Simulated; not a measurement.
An input:

```yaml
crystal:
  lattice:
    - [4.3800851814, 0.0, 0.0]
    - [0.0, 4.3800851814, 0.0]
    - [0.0, 0.0, 4.3800851814]
  atoms:
    - { symbol: Fe, position: [0.0, 1.0, 0.0], spin: 1.742 }
    - { symbol: Fe, position: [0.5, 0.5, 0.5], spin: 1.742 }
    - { symbol: Fe, position: [0.25, 0.0, 0.5], spin: 1.955 }
    - { symbol: Fe, position: [0.75, 0.0, 0.5], spin: 1.955 }
    - { symbol: Fe, position: [0.5, 0.25, 0.0], spin: 1.955 }
    - { symbol: Fe, position: [0.5, 0.75, 0.0], spin: 1.955 }
    - { symbol: Fe, position: [1.0, 0.5, 0.25], spin: 1.955 }
    - { symbol: Fe, position: [1.0, 0.5, 0.75], spin: 1.955 }
hamiltonian:
  xc: lda
  pseudopotentials:
    kind: paw
    paw:
      Fe: "pseudopotentials/Fe.paw"
basis:
  ecutwfc: 420
  fft_grid_basis: typed
kpoints:
  mp_grid: { grid: [8, 8, 8], shift: [0, 0, 0] }
magnetization:
  spin_polarized: true
scf:
  occupations: { method: fermi_dirac, width: 0.05 }
```

Output

```
Warning: the record states the generating functional pbe (its physics header spells it `PBE`), which answers neither for hamiltonian.xc's functional nor for the lda family's — results may be inconsistent (PPs are generated against a specific XC)
Engine: dft, x86_64-unknown-linux-gnu
Pseudopotentials: kind: paw
Pseudopotential: Fe, paw, valence charge 16, recommended cutoff 420 eV (normal) 
Functional definition: SPW92
  exchange = slater_x
  correlation = pw_c
Crystal: 8 atoms, lattice volume = 84.033 Å³
Basis set: ecut = 420 eV, 1647 PW (Γ)
Bands: 86, of which v1, the nominal top of the filled ones, is band 64 counted from 1 (63 counted from 0)
Symmetry: 48 space group operations
Space group: Pm-3n (ITA 223), of the structure as read, at distance tolerance 4.4e-5 Å
Magnetic group: BNS 223.104 (UNI 1606), of the structure as read, at distance tolerance 4.4e-5 Å
k-points: 35 of 512
Non-local potential: Fe, projectors of the file, l = 0: 3, l = 1: 2, l = 2: 3, l = 3: 1
PAW form: soft (Blöchl's): semilocal exchange-correlation on the pseudo side does not see the compensation charge
PAW frozen core: Fe, regenerated for the run's functional, and the local potential with it (the file was generated under x = pbe(κ = 0.804, μ = 0.2195149727645171), c = pbe(β = 0.06672455060314922))
PAW one-centre angular grid: Fe, 590 points (default); XC on 64 Gauss nodes
Initial density: superposition of atomic densities (chi_scale 0.1, normalization cell)
Starting moments: Σ|m| = 15.214 μB on 8 of 8 sites
Initial wavefunctions: pseudopotential atomic-orbital guess
Functional: x = slater, c = lda
SCF iter   1: F=—  HF=-35361.430605 eV  |F-HF|=—  |Δ(HF+E_count)|=         —  Δρ=1.95e-1 (↑1.95e-1 ↓6.87e-2)  dr2=1.76e1  dr2_m=1.00e1  M=7.017 μB ∫|m|=7.210 μB  β_m=0.30  ethr=3.10e-3  ⟨swp⟩=5.4  Hψ=17942  notcnv=0  defer=122
Mixer restart at iter 1: flushing history
spin=Collinear: Kerker preconditioning applied to the charge; magnetization (m = ρ↑ − ρ↓) channel mixes plain (no charge-response kernel on spin).
SCF iter   2: F=—  HF=-35353.583345 eV  |F-HF|=—  |Δ(HF+E_count)|=    7.85e0  Δρ=4.26e-2 (↑3.24e-2 ↓4.26e-2)  dr2=1.94e0  dr2_m=4.63e-1  M=11.342 μB ∫|m|=11.512 μB  β_m=0.33  ethr=3.10e-3  ⟨swp⟩=3.2  Hψ=11307  notcnv=0  defer=410
SCF iter   3: F=—  HF=-35355.451571 eV  |F-HF|=—  |Δ(HF+E_count)|=    1.87e0  Δρ=5.88e-2 (↑5.78e-2 ↓5.88e-2)  dr2=1.17e-1  dr2_m=2.57e0  M=14.589 μB ∫|m|=14.796 μB  β_m=0.30  ethr=1.52e-3  ⟨swp⟩=2.0  Hψ=7154  notcnv=0  defer=410
SCF iter   4: F=—  HF=-35356.504862 eV  |F-HF|=—  |Δ(HF+E_count)|=    1.05e0  Δρ=4.99e-2 (↑4.99e-2 ↓3.90e-2)  dr2=1.26e-1  dr2_m=1.48e0  M=15.158 μB ∫|m|=15.406 μB  β_m=0.29  ethr=9.10e-5  ⟨swp⟩=2.0  Hψ=8574  notcnv=0  defer=429
SCF iter   5: F=—  HF=-35357.709262 eV  |F-HF|=—  |Δ(HF+E_count)|=    1.20e0  Δρ=1.90e-2 (↑9.18e-3 ↓1.90e-2)  dr2=1.08e-1  dr2_m=1.35e-1  M=15.030 μB ∫|m|=15.322 μB  β_m=0.54  ethr=9.10e-5  ⟨swp⟩=3.0  Hψ=12273  notcnv=0  defer=449
SCF iter   6: F=—  HF=-35358.963834 eV  |F-HF|=—  |Δ(HF+E_count)|=    1.25e0  Δρ=2.54e-2 (↑2.54e-2 ↓2.40e-2)  dr2=8.05e-3  dr2_m=4.66e-1  M=15.473 μB ∫|m|=15.874 μB  β_m=0.77  ethr=8.46e-5  ⟨swp⟩=3.3  Hψ=12198  notcnv=0  defer=542
SCF iter   7: F=—  HF=-35358.948696 eV  |F-HF|=—  |Δ(HF+E_count)|=   1.51e-2  Δρ=1.69e-2 (↑1.34e-2 ↓1.69e-2)  dr2=1.84e-2  dr2_m=1.73e-1  M=15.498 μB ∫|m|=15.898 μB  β_m=0.88  ethr=6.29e-6  ⟨swp⟩=2.1  Hψ=10572  notcnv=0  defer=542
SCF iter   8: F=—  HF=-35358.933628 eV  |F-HF|=—  |Δ(HF+E_count)|=   1.51e-2  Δρ=3.45e-3 (↑3.45e-3 ↓2.41e-3)  dr2=4.74e-3  dr2_m=5.28e-3  M=15.317 μB ∫|m|=15.699 μB  β_m=0.69  ethr=6.29e-6  ⟨swp⟩=1.7  Hψ=8665  notcnv=0  defer=542
SCF iter   9: F=—  HF=-35358.933713 eV  |F-HF|=—  |Δ(HF+E_count)|=   8.42e-5  Δρ=3.64e-3 (↑3.64e-3 ↓2.94e-3)  dr2=1.06e-3  dr2_m=8.11e-3  M=15.272 μB ∫|m|=15.648 μB  β_m=0.60  ethr=3.70e-6  ⟨swp⟩=2.0  Hψ=9995  notcnv=0  defer=542
SCF iter  10: F=—  HF=-35358.933550 eV  |F-HF|=—  |Δ(HF+E_count)|=   1.62e-4  Δρ=3.35e-3 (↑3.35e-3 ↓3.17e-3)  dr2=2.48e-4  dr2_m=8.10e-3  M=15.259 μB ∫|m|=15.634 μB  β_m=0.80  ethr=8.26e-7  ⟨swp⟩=1.6  Hψ=7034  notcnv=0  defer=542
SCF iter  11: F=—  HF=-35358.932635 eV  |F-HF|=—  |Δ(HF+E_count)|=   9.16e-4  Δρ=8.29e-4 (↑7.07e-4 ↓8.29e-4)  dr2=1.38e-5  dr2_m=4.49e-4  M=15.279 μB ∫|m|=15.657 μB  β_m=0.90  ethr=1.94e-7  ⟨swp⟩=2.0  Hψ=8629  notcnv=0  defer=542
SCF iter  12: F=—  HF=-35358.932582 eV  |F-HF|=—  |Δ(HF+E_count)|=   5.29e-5  Δρ=1.06e-4 (↑5.39e-5 ↓1.06e-4)  dr2=4.11e-6  dr2_m=3.68e-6  M=15.285 μB ∫|m|=15.665 μB  β_m=0.95  ethr=1.08e-8  ⟨swp⟩=2.0  Hψ=9142  notcnv=0  defer=542
SCF iter  13: F=—  HF=-35358.932581 eV  |F-HF|=—  |Δ(HF+E_count)|=   7.90e-7  Δρ=4.06e-5 (↑4.06e-5 ↓2.19e-5)  dr2=2.44e-6  dr2_m=1.71e-7  M=15.288 μB ∫|m|=15.667 μB  β_m=0.98  ethr=3.21e-9  ⟨swp⟩=2.0  Hψ=8952  notcnv=0  defer=542
SCF iter  14: F=—  HF=-35358.932581 eV  |F-HF|=—  |Δ(HF+E_count)|=   8.44e-8  Δρ=1.23e-5 (↑1.23e-5 ↓6.11e-6)  dr2=2.67e-7  dr2_m=1.07e-8  M=15.287 μB ∫|m|=15.667 μB  β_m=0.97  ethr=1.91e-9  ⟨swp⟩=1.9  Hψ=6652  notcnv=0  defer=542
SCF iter  15: F=—  HF=-35358.932581 eV  |F-HF|=—  |Δ(HF+E_count)|=   2.78e-8  Δρ=6.39e-6 (↑4.94e-6 ↓6.39e-6)  dr2=8.54e-8  dr2_m=1.13e-9  M=15.287 μB ∫|m|=15.667 μB  β_m=0.97  ethr=2.09e-10  ⟨swp⟩=2.0  Hψ=8104  notcnv=0  defer=542
SCF iter  16: F=—  HF=-35358.932581 eV  |F-HF|=—  |Δ(HF+E_count)|=   6.13e-9  Δρ=3.64e-6 (↑2.19e-6 ↓3.64e-6)  dr2=2.54e-8  dr2_m=5.51e-10  M=15.287 μB ∫|m|=15.667 μB  β_m=0.98  ethr=6.67e-11  ⟨swp⟩=1.6  Hψ=6523  notcnv=0  defer=542
SCF iter  17: F=-35358.932581 eV  HF=-35358.932581 eV  |F-HF|=6.39e-8  |Δ(HF+E_count)|=   3.97e-9  Δρ=4.93e-6 (↑3.63e-6 ↓4.93e-6)  dr2=6.54e-8  dr2_m=4.24e-10  M=15.287 μB ∫|m|=15.667 μB  ethr=1.98e-11  ⟨swp⟩=1.1  Hψ=13266  notcnv=0
SCF 1 converged in 17 iterations: F = -35358.932581 eV  dr2 = 6.54e-8
SCF converged after 17 iterations
Magnetization: 15.2875 μB (71.6437 up, 56.3563 down)
Absolute magnetization: 15.6675 μB (∫|ρ↑−ρ↓|, with the PAW one-centre terms)
Spin contamination: 0.1300 ħ² per cell (⟨S²⟩ above its minimum at these occupations)
Per-site moments (μB) at R_I (Å): [(1.7173552663789569, 1.0100235969501459), (1.7173552663789566, 1.0100235969501459), (1.9469296754721002, 0.9033925686637501), (1.9469296754721006, 0.9033925686637501), (1.9469296754721015, 0.9033925686637501), (1.9469296754721013, 0.9033925686637501), (1.946929675472101, 0.9033925686637501), (1.9469296754721022, 0.9033925686637501)]
Free energy (F): -35358.932581 eV
Harris-Foulkes:  -35358.932581 eV  (|F-HF|=6.39e-8)
Internal energy: -35358.833939 eV  (E = F + TS)
E sigma→0 (E₀):  -35358.883260 eV
Entropy (-TS):   -0.098642 eV (-12.330 meV/atom)
Fermi energy:    20.060575 eV
--- Per-component energies (eV) ---
  E_band       = -1497.962350
  E_kinetic    = 2833.346464
  E_local      = -15859.521959  (includes V_loc(G=0)·N_el)
  E_nonlocal   = 1771.317683
  E_hartree    = 6682.457428
  E_xc         = -945.800971
  E_vxc        = -1224.219601  (∫ρ·V_xc dr)
  E_paw        = -10441.610210  (= ΣΔE_a)
  E_vpaw       = -2383.803786  (= ΣTr[D̂ρ^β])
  E_aug_tail   = 0.006360  (compensation charges beyond the density's cutoff)
  E_ewald      = -19402.241019
  E_core_change = 3.212285  (= ΣΔE_core)
  E_smearing   = -0.098642  (= −TS)
  E_closure    = 0.000000  (closes the sum)
  Σ components = -35358.932581   (vs F -35358.932581, Δ=0.00e0)
```

Command:

```sh
dft run input.yaml --threads 4 --pin off --max-ram 8192MiB --backend cpu --events-out ev --progress --plain --runs-dir out
```

On 4 threads of Intel(R) Xeon(R) 6975P-C (Granite Rapids) (shared host) this took about 9.9 s of wall time and 35 s of CPU time, with 0.74 GiB at the peak.
